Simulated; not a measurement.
An input:

```yaml
crystal:
  lattice:
    - [3.2251991901, 0.0, 0.0]
    - [-1.612599595, 2.7931044309, 0.0]
    - [0.0, 0.0, 10.4916093418]
  atoms:
    - { symbol: Mg, position: [1.0, 0.0, 1.0] }
    - { symbol: Mg, position: [1.0, 1.0, 0.5] }
    - { symbol: Mg, position: [0.3333333333, 0.6666666667, 0.25] }
    - { symbol: Mg, position: [0.6666666667, 0.3333333333, 0.75] }
hamiltonian:
  xc: revpbe
  pseudopotentials:
    kind: paw
    paw:
      Mg: "pseudopotentials/Mg.paw"
basis:
  ecutwfc: 420
  fft_grid_basis: typed
kpoints:
  mp_grid: { grid: [15, 15, 4], shift: [0, 0, 0] }
magnetization:
  spin_polarized: false
scf:
  occupations: { method: fermi_dirac, width: 0.1 }
```

and its output:

```
Engine: dft, aarch64-unknown-linux-gnu
Pseudopotentials: kind: paw
Pseudopotential: Mg, paw, valence charge 10, recommended cutoff 420 eV (normal) 
Functional definition: revPBE
  parameter kappa = 1.245
  parameter beta = 0.06672455060314922
  exchange = pbe_x(kappa = kappa, mu = beta*pi^2/3)
  correlation = pbe_c(beta = beta)
Crystal: 4 atoms, lattice volume = 94.512 Å³
Basis set: ecut = 420 eV, 1907 PW (Γ)
Bands: 24, of which v1, the nominal top of the filled ones, is band 20 counted from 1 (19 counted from 0)
Symmetry: 24 space group operations
Space group: P63/mmc (ITA 194), of the structure as read, at distance tolerance 4.6e-5 Å
k-points: 81 of 900
Non-local potential: Mg, projectors of the file, l = 0: 3, l = 1: 2, l = 2: 1
PAW form: soft (Blöchl's): semilocal exchange-correlation on the pseudo side does not see the compensation charge
PAW frozen core: Mg, regenerated for the run's functional, and the local potential with it (the file was generated under x = pbe(κ = 0.804, μ = 0.2195149727645171), c = pbe(β = 0.06672455060314922))
PAW one-centre angular grid: Mg, 110 points (default); XC on 64 Gauss nodes
Initial density: superposition of atomic densities (neutral atoms: chi_scale 0, normalization atom), corrected by the library's trained network
Initial wavefunctions: pseudopotential atomic-orbital guess
Functional: x = revpbe(κ = 1.245, μ = 0.2195149727645171), c = pbe(β = 0.06672455060314922)
SCF iter   1: F=—  HF=-7703.372102 eV  |F-HF|=—  |Δ(HF+E_count)|=         —  Δρ=2.21e-3  dr2=2.15e-3  ethr=1.77e-3  ⟨swp⟩=5.5  Hψ=8772  notcnv=0
SCF iter   2: F=—  HF=-7703.371069 eV  |F-HF|=—  |Δ(HF+E_count)|=   1.03e-3  Δρ=1.01e-3  dr2=7.16e-4  ethr=5.37e-6  ⟨swp⟩=2.0  Hψ=3963  notcnv=0
SCF iter   3: F=—  HF=-7703.371174 eV  |F-HF|=—  |Δ(HF+E_count)|=   1.04e-4  Δρ=3.83e-4  dr2=1.64e-4  ethr=1.79e-6  ⟨swp⟩=2.0  Hψ=3568  notcnv=0
SCF iter   4: F=—  HF=-7703.371201 eV  |F-HF|=—  |Δ(HF+E_count)|=   2.71e-5  Δρ=4.88e-5  dr2=1.54e-6  ethr=4.11e-7  ⟨swp⟩=1.0  Hψ=1944  notcnv=0
SCF iter   5: F=—  HF=-7703.371201 eV  |F-HF|=—  |Δ(HF+E_count)|=   5.33e-7  Δρ=7.37e-6  dr2=5.40e-8  ethr=3.86e-9  ⟨swp⟩=2.1  Hψ=3123  notcnv=0
SCF iter   6: F=-7703.371201 eV  HF=-7703.371201 eV  |F-HF|=3.03e-9  |Δ(HF+E_count)|=   4.51e-9  Δρ=2.28e-6  dr2=4.18e-9  ethr=1.35e-10  ⟨swp⟩=1.0  Hψ=5696  notcnv=0
SCF 1 converged in 6 iterations: F = -7703.371201 eV  dr2 = 4.18e-9
SCF converged after 6 iterations
Free energy (F): -7703.371201 eV
Harris-Foulkes:  -7703.371201 eV  (|F-HF|=3.03e-9)
Internal energy: -7703.311271 eV  (E = F + TS)
E sigma→0 (E₀):  -7703.341236 eV
Entropy (-TS):   -0.059930 eV (-14.983 meV/atom)
Fermi energy:    5.505418 eV
--- Per-component energies (eV) ---
  E_band       = -1437.202540
  E_kinetic    = 297.946119
  E_local      = -6527.139695  (includes V_loc(G=0)·N_el)
  E_nonlocal   = 382.657009
  E_hartree    = 2332.824976
  E_xc         = -113.303503
  E_vxc        = -145.701633  (∫ρ·V_xc dr)
  E_paw        = -1177.525378  (= ΣΔE_a)
  E_vpaw       = -110.614033  (= ΣTr[D̂ρ^β])
  E_aug_tail   = -0.000019  (compensation charges beyond the density's cutoff)
  E_ewald      = -2898.697327
  E_core_change = -0.073454  (= ΣΔE_core)
  E_smearing   = -0.059930  (= −TS)
  E_closure    = 0.000000  (closes the sum)
  Σ components = -7703.371201   (vs F -7703.371201, Δ=0.00e0)
```

Command:

```sh
dft run input.yaml --threads 2 --pin off --max-ram 5120MiB --backend cpu --events-out ev --progress --plain --runs-dir out
```

On 2 threads of Arm Neoverse V1 (shared host) this took about 2.8 s of wall time and 5.5 s of CPU time.
